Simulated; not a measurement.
Method: DFT PBE, scalar-relativistic, plane waves, PAW. Settings: cutoff 420 eV, Γ-centred meshes spaced at most about 0.3 Å⁻¹, and about 0.25 Å⁻¹ or finer for metals (2π included), Gaussian smearing. No spin polarisation.

All energies are static (0 K, no zero-point motion).

Compare these two cells of Mg2GeN2, each relaxed at this level.

A.

```cif
data_structure
_symmetry_space_group_name_H-M 'I4/mmm'
_symmetry_Int_Tables_number 139
_cell_length_a 3.1069
_cell_length_b 3.1069
_cell_length_c 12.3983
_cell_angle_alpha 90.000
_cell_angle_beta 90.000
_cell_angle_gamma 90.000
_cell_volume 119.68
loop_
_atom_site_label
_atom_site_type_symbol
_atom_site_symmetry_multiplicity
_atom_site_Wyckoff_symbol
_atom_site_fract_x
_atom_site_fract_y
_atom_site_fract_z
_atom_site_occupancy
Mg1 Mg 4 e 0.00000 0.00000 0.33258 1
Ge1 Ge 2 a 0.00000 0.00000 0.00000 1
N1 N 4 e 0.00000 0.00000 0.15374 1
```

B.

```cif
data_structure
_symmetry_space_group_name_H-M 'C2/m'
_symmetry_Int_Tables_number 12
_cell_length_a 6.1560
_cell_length_b 6.1159
_cell_length_c 7.3080
_cell_angle_alpha 90.000
_cell_angle_beta 102.186
_cell_angle_gamma 90.000
_cell_volume 268.94
loop_
_atom_site_label
_atom_site_type_symbol
_atom_site_symmetry_multiplicity
_atom_site_Wyckoff_symbol
_atom_site_fract_x
_atom_site_fract_y
_atom_site_fract_z
_atom_site_occupancy
Mg1 Mg 4 i 0.82678 0.50000 0.28567 1
Mg2 Mg 4 i 0.31725 0.50000 0.28701 1
Ge1 Ge 4 g 0.00000 0.79491 0.00000 1
N1 N 8 j 0.93302 0.74730 0.73395 1
```

Task: Which is lower in energy, and by how much?

Result: A is lower, by 133 meV/atom. A has space group I4/mmm (No. 139), 12.0 Å³/atom and no gap on its mesh; B has space group C2/m (No. 12), 13.4 Å³/atom and no gap. Counting N atoms around Ge and Mg (those within 1.25 times the shortest such distance or 1.15 times the sum of covalent radii, 1.27 where that leaves under three), A has Mg 5, Ge 2 and B has Mg 4, Ge 2. B holds Ge–Ge pairs (shortest 2.51 Å); in A the shortest Ge–Ge distance is 3.11 Å. The denser one is the lower, and pressure would at first widen the difference. In A, Mg is surrounded by 5 N at 2.20–2.22 Å; Ge is surrounded by 2 N at 1.91 Å; around N lie 1 Ge at 1.91 Å and 5 Mg at 2.20–2.22 Å. In B, around Mg on its first site lie 4 N at 2.14–2.21 Å and 2 Ge at 2.86 Å; Ge has 2 N at 1.92 Å, 1 Ge at 2.51 Å and 4 Mg at 2.86–2.87 Å; around N lie 1 Ge at 1.92 Å and 4 Mg at 2.14–2.21 Å; 1 more site not described. Both come from invented guesses. The lowest form computed isn't among them: it has space group R3m (No. 160), 13.0 Å³/atom and lies 60 meV/atom below the best shown.

The zero gap of I4/mmm may come from the functional, which often closes small gaps. Cells relaxed within their symmetry can be saddle points. Some structure types and database cells were kept out of the candidates from the start, so a known form may be missing.
